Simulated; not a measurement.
# LaSe: relaxing cell and atoms and phonons, part 2 of 3

The task, for LaSe: 4 runs in a chain (relaxing cell and atoms and phonons).

DFT PBE, scalar-relativistic, plane waves, PAW. Earlier steps stand in the parts before.

### Step 3. Phonons

It takes the final geometry of step 2.

input.yaml reads:

```yaml
crystal:
  lattice:
    - [0.0, 2.9043015983, 2.9043015983]
    - [2.9043015983, 0.0, 2.9043015983]
    - [2.9043015983, 2.9043015983, 0.0]
  atoms:
    - { symbol: La, position: [0.0, 0.0, 0.0] }
    - { symbol: Se, position: [0.5, 0.5, 0.5] }
scf:
  occupations: { method: fermi_dirac, width: 0.1 }
output:
  eigenvalues: true
hamiltonian:
  xc: pbe
phonons:
  method: dfpt
  qmesh: [4, 4, 4]
  temperatures: { t_max: 600, t_step: 100 }
  qpath:
    path:
      - [[0.0, 0.0, 0.0], [0.5, 0.0, 0.5], [0.625, 0.25, 0.625]]
      - [[0.375, 0.375, 0.75], [0.0, 0.0, 0.0], [0.5, 0.5, 0.5], [0.5, 0.25, 0.75], [0.5, 0.0, 0.5]]
    npoints: 8
kpoints:
  mp_grid: { grid: [12, 12, 12] }
```

On the command line:

```console
$ dft run input.yaml --threads 4 --pin off --max-ram 8192MiB --backend cpu --events-out ev --progress --plain --runs-dir out
```

What it wrote:

```text
Warning: RAYON_NUM_THREADS=4 ignored (pool sized by the plan → 4); use --threads N
Engine: dft, x86_64-unknown-linux-gnu
Pseudopotentials: kind: paw
Pseudopotential: La, paw, valence charge 11, recommended cutoff 420 eV (normal), La.paw
Pseudopotential: Se, paw, valence charge 16, recommended cutoff 420 eV (normal), Se.paw
Functional definition: PBE
  parameter kappa = 0.804
  parameter beta = 0.06672455060314922
  exchange = pbe_x(kappa = kappa, mu = beta*pi^2/3)
  correlation = pbe_c(beta = beta)
Crystal: 2 atoms, lattice volume = 48.995 Å³
Basis set: ecut = 420 eV, 941 PW (Γ), exchange–correlation on 60×60×60 points (8 copies of the dense FFT grid, shifted against one another)
Bands: 18, of which v1, the nominal top of the filled ones, is band 14 counted from 1 (13 counted from 0)
Symmetry: 48 space group operations
k-points: 72 of 1728
Non-local potential: La, projectors of the file, l = 0: 3, l = 1: 2, l = 2: 2, l = 3: 3
Non-local potential: Se, projectors of the file, l = 0: 2, l = 1: 2, l = 2: 3, l = 3: 1
PAW form: soft (Blöchl's): semilocal exchange-correlation on the pseudo side does not see the compensation charge
PAW one-centre angular grid: La, 590 points (default); XC on 64 Gauss nodes
PAW one-centre angular grid: Se, 590 points (default); XC on 64 Gauss nodes
Initial density: superposition of atomic densities (neutral atoms: chi_scale 0, normalization atom), corrected by the library's trained network
Initial wavefunctions: pseudopotential atomic-orbital guess
Functional: x = pbe(κ = 0.804, μ = 0.2195149727645171), c = pbe(β = 0.06672455060314922)
SCF iter   1: F=—  HF=-11722.866376 eV  |F-HF|=—  |Δ(HF+E_count)|=         —  Δρ=8.87e-4  dr2=1.32e-4  ethr=1.77e-3  ⟨swp⟩=4.1  Hψ=5221  notcnv=0
preconditioner: auto → Kerker (q_TF=auto, 2.470 Å⁻¹)  [metal: Δε(μ)=0.015 eV  Ē_g=11.899 eV  σ=0.100 eV  W_gap=0.04  n_scr=14 (ndim 8)  ℏωp=20.5 eV  f_vac=0.000  D(μ)=0.96/eV (n_scr^D=8)]
SCF iter   2: F=—  HF=-11722.865938 eV  |F-HF|=—  |Δ(HF+E_count)|=   4.38e-4  Δρ=5.62e-4  dr2=5.68e-5  ethr=4.90e-7  ⟨swp⟩=2.6  Hψ=3059  notcnv=0
SCF iter   3: F=—  HF=-11722.866015 eV  |F-HF|=—  |Δ(HF+E_count)|=   7.68e-5  Δρ=1.32e-4  dr2=4.48e-6  ethr=2.10e-7  ⟨swp⟩=3.0  Hψ=2333  notcnv=0
SCF iter   4: F=—  HF=-11722.866017 eV  |F-HF|=—  |Δ(HF+E_count)|=   1.77e-6  Δρ=6.31e-5  dr2=6.45e-7  ethr=1.66e-8  ⟨swp⟩=2.0  Hψ=2275  notcnv=0
SCF iter   5: F=—  HF=-11722.866017 eV  |F-HF|=—  |Δ(HF+E_count)|=   9.01e-9  Δρ=3.22e-5  dr2=2.02e-7  ethr=2.39e-9  ⟨swp⟩=2.0  Hψ=2266  notcnv=0
SCF iter   6: F=—  HF=-11722.866017 eV  |F-HF|=—  |Δ(HF+E_count)|=   1.87e-7  Δρ=4.72e-6  dr2=1.06e-8  ethr=7.50e-10  ⟨swp⟩=2.8  Hψ=2326  notcnv=0
SCF iter   7: F=—  HF=-11722.866017 eV  |F-HF|=—  |Δ(HF+E_count)|=   5.30e-9  Δρ=1.06e-6  dr2=4.55e-10  ethr=3.93e-11  ⟨swp⟩=2.0  Hψ=1582  notcnv=0
SCF iter   8: F=—  HF=-11722.866017 eV  |F-HF|=—  |Δ(HF+E_count)|=  1.56e-10  Δρ=2.17e-7  dr2=1.46e-11  ethr=1.69e-12  ⟨swp⟩=2.7  Hψ=2077  notcnv=0
SCF iter   9: F=-11722.866017 eV  HF=-11722.866017 eV  |F-HF|=0.00e0  |Δ(HF+E_count)|=  1.82e-11  Δρ=2.87e-8  dr2=3.35e-13  ethr=1.00e-12  ⟨swp⟩=5.2  Hψ=5448  notcnv=0
SCF 1 converged in 9 iterations: F = -11722.866017 eV  dr2 = 3.35e-13
phonons: the bands overlap, so this run is a metal and interpolates without the dipole-dipole term. If the crystal is really an insulator or semiconductor, its LO-TO splitting is missing
NSCF: frozen V_eff on 72 k-points
NSCF: frozen V_eff on 163 k-points
DFPT response loops at q = (0, 0, 0) (fractional): preconditioner auto → Kerker (q_TF=auto, 2.470 Å⁻¹) (partly filled bands, converged f_vac=0.000); β = 1.00, the filter's whole step (`scf.mixing.beta` (0.50) is not read by the response loops under this deck's `scf.mixing.preconditioner`; to damp them name `kerker` or `kerker_dos`, under which they read `scf.mixing.beta`, and type it under 1.00, their step now; both keys bind the ground state too); Broyden in place of MSR1
NSCF: frozen V_eff on 1872 k-points
DFPT response loops at q = (0, 0, 0.25) (fractional): mixed as the last ones told, above
NSCF: frozen V_eff on 952 k-points
DFPT response loops at q = (0, 0, -0.5) (fractional): mixed as the last ones told, above
NSCF: frozen V_eff on 1020 k-points
DFPT response loops at q = (0, 0.25, 0.25) (fractional): mixed as the last ones told, above
NSCF: frozen V_eff on 3456 k-points
DFPT response loops at q = (0, 0.25, -0.5) (fractional): mixed as the last ones told, above
NSCF: frozen V_eff on 1872 k-points
DFPT response loops at q = (0, 0.25, -0.25) (fractional): mixed as the last ones told, above
NSCF: frozen V_eff on 560 k-points
DFPT response loops at q = (0, -0.5, -0.5) (fractional): mixed as the last ones told, above
NSCF: frozen V_eff on 1020 k-points
DFPT response loops at q = (0.25, -0.5, -0.25) (fractional): mixed as the last ones told, above
SCF converged after 9 iterations
Free energy (F): -11722.866017 eV
Harris-Foulkes:  -11722.866017 eV  (|F-HF|=0.00e0)
Internal energy: -11722.833954 eV  (E = F + TS)
E sigma→0 (E₀):  -11722.849985 eV
Entropy (-TS):   -0.032063 eV (-16.032 meV/atom)
Fermi energy:    13.951388 eV
--- Per-component energies (eV) ---
  E_band       = -326.553142
  E_kinetic    = 318.928841
  E_local      = -2646.570767  (includes V_loc(G=0)·N_el)
  E_nonlocal   = -499.902634
  E_hartree    = 1298.079582
  E_xc         = -247.486842
  E_vxc        = -251.100437  (∫ρ·V_xc dr)
  E_paw        = -7327.938123  (= ΣΔE_a)
  E_vpaw       = 155.933314  (= ΣTr[D̂ρ^β])
  E_aug_tail   = -0.000637  (compensation charges beyond the density's cutoff)
  E_ewald      = -2617.943374
  E_smearing   = -0.032063  (= −TS)
  E_closure    = -0.000000  (closes the sum)
  Σ components = -11722.866017   (vs F -11722.866017, Δ=0.00e0)
--- Band table (eV; the first three rows and the last of 72) ---
  k-point 0: bands = ["-34.4707", "-34.4707", "-34.4582", "-34.4582", "-34.4582", "-18.8705", "-2.4446", "-2.4446", "-2.4446", "-0.3781", "11.0553", "11.0553", "11.0553", "14.0570", "14.0570", "14.0570", "15.1296", "15.1296"]
  k-point 1: bands = ["-34.4707", "-34.4707", "-34.4582", "-34.4582", "-34.4582", "-18.8641", "-2.6228", "-2.4478", "-2.4478", "-0.1771", "10.7404", "10.8556", "10.8556", "14.0377", "14.1697", "14.1697", "15.3430", "15.3430"]
  k-point 2: bands = ["-34.4708", "-34.4708", "-34.4582", "-34.4582", "-34.4582", "-18.8465", "-3.0052", "-2.4565", "-2.4565", "0.2697", "10.0374", "10.4081", "10.4081", "14.0519", "14.4748", "14.4748", "15.7251", "15.7251"]
  k-point 71: bands = ["-34.4710", "-34.4707", "-34.4581", "-34.4581", "-34.4579", "-18.7425", "-3.1297", "-3.0237", "-3.0237", "0.5184", "9.2475", "10.4190", "10.4190", "14.5208", "14.5208", "15.9646", "15.9646", "16.0370"]
--- Phonons (Γ-DFPT): 2 representative perturbations + reference (Σ response iterations 6) ---
  ASR residual: 8.754e-5 → 0.000e0 eV/Å²; symmetrization residual: 4.211e-6 eV/Å²
  ASR residual per site (eV/Å²): 8.75e-5 1.66e-5
  Γ frequencies (cm⁻¹): 0.00 0.00 0.00 226.77 226.77 226.77
--- Phonons (arbitrary-q DFPT): 8 irreducible q on the 4×4×4 mesh ---
  q = [0.0000, 0.0000, 0.0000] (star 1, of the zone-centre solve; hermiticity 8.85e-7, symmetrization 1.11e-11): -0.00 -0.00 0.00 226.77 226.77 226.77
  q = [0.0000, 0.0000, 0.2500] (star 8, 2 solved perturbations on 936 of 1728 k-point pairs; hermiticity 2.87e-7, symmetrization 4.35e-12): 85.06 85.06 100.27 211.30 212.92 212.92
  q = [0.0000, 0.0000, -0.5000] (star 4, 2 solved perturbations on 476 of 1728 k-point pairs; hermiticity 1.00e-13, symmetrization 6.48e-12): 132.97 132.97 134.50 185.18 185.18 192.18
  q = [0.0000, 0.2500, 0.2500] (star 6, 4 solved perturbations in 1608 linear systems a pass and spin channel, the states on 510 of 1728 k-point pairs; hermiticity 7.26e-7, symmetrization 2.95e-13): 37.76 37.76 133.47 192.92 221.62 221.62
  q = [0.0000, 0.2500, -0.5000] (star 24, 4 solved perturbations in 5328 linear systems a pass and spin channel, the states on 1728 of 1728 k-point pairs; hermiticity 4.48e-7, symmetrization 8.30e-13): 93.18 97.05 101.13 207.76 208.63 210.26
  q = [0.0000, 0.2500, -0.2500] (star 12, 4 solved perturbations in 2892 linear systems a pass and spin channel, the states on 936 of 1728 k-point pairs; hermiticity 7.32e-7, symmetrization 3.09e-13): 49.91 130.92 137.91 189.15 191.59 218.30
  q = [0.0000, -0.5000, -0.5000] (star 3, 4 solved perturbations in 886 linear systems a pass and spin channel, the states on 280 of 1728 k-point pairs; hermiticity 7.86e-7, symmetrization 2.59e-13): 63.64 63.64 68.74 219.18 219.18 221.35
  q = [0.2500, -0.5000, -0.2500] (star 6, 4 solved perturbations in 1544 linear systems a pass and spin channel, the states on 510 of 1728 k-point pairs; hermiticity 6.51e-7, symmetrization 5.96e-13): 67.32 67.32 131.41 189.98 218.78 218.78
  sum rule: each row above includes the acoustic sum rule's correction from the zone centre's row sums; it moved no ω² by more than (0.41 cm⁻¹)²
  mesh force constants: q→R imaginary residual 6.44e-18; ASR residual 8.754e-5 → 0.000e0 eV/Å²; symmetrization residual 1.421e-14 eV/Å²
  interpolated dispersion: 50 rows × 6 modes
  density of states and harmonic sums: on the 20×20×20 q-mesh, interpolated from the force constants of a 4×4×4 supercell (no non-analytic term)
  largest difference from the sums on the solved wave vectors: F 5.81e-3 eV, S 1.37e-5 and C_V 4.01e-6 eV/K
  zero-point energy: 0.056117 eV/cell   skipped modes (ω ≤ 0): 3   left out of the sums: 6.25e-5 of the cell's modes: C_V's classical limit lies that fraction below 3 k_B per atom; for a crystal, a wire or a layer, F and S can be off by more, and a phonons.interpolated_qmesh denser along its periods is the remedy for the sampling
```

Run time: 3.6 min. Hardware: 4 threads of AMD EPYC 9R14 (Zen 4), shared host; peak memory 4 GiB.

From phbands.tsv, interpolated from the 4×4×4 mesh, the frequencies at the labelled points (cm⁻¹; i: imaginary):

```
point              frequencies
    X     64 64 69 219 219 221
    U    60 99 104 207 209 219
    K    60 99 104 207 209 219
    L  133 133 134 185 185 192
    W    67 67 131 190 219 219
```

Phonon density of states in bins of 10 cm⁻¹:

bin centre (cm⁻¹), share of modes (%) and a bar:
```
        5        0.0 
       15        0.1 
       25        0.4 #
       35        0.9 #
       45        1.5 ##
       55        2.9 ####
       65        6.4 #########
       75        5.6 ########
       85        4.7 #######
       95        4.5 #######
      105        4.6 #######
      115        5.1 #######
      125        6.9 ##########
      135        6.2 #########
      145        0.0 
      155        0.0 
      165        0.0 
      175        0.0 
      185        1.5 ##
      195       13.2 ###################
      205       11.0 ################
      215       20.5 ##############################
      225        3.7 #####
```

phthermo.tsv, divided by the number of atoms:

| T (K) | F_vib (meV) | S (k_B) | C_V (k_B) |
| --- | --- | --- | --- |
| 0 | 28.1 | 0.00 | 0.00 |
| 100 | 22.9 | 1.57 | 2.03 |
| 200 | 1.7 | 3.23 | 2.69 |
| 300 | -31.3 | 4.36 | 2.85 |
| 400 | -72.6 | 5.19 | 2.92 |
| 500 | -120.3 | 5.85 | 2.95 |
| 600 | -173.1 | 6.39 | 2.96 |

(Continued in part 3 of 3.)
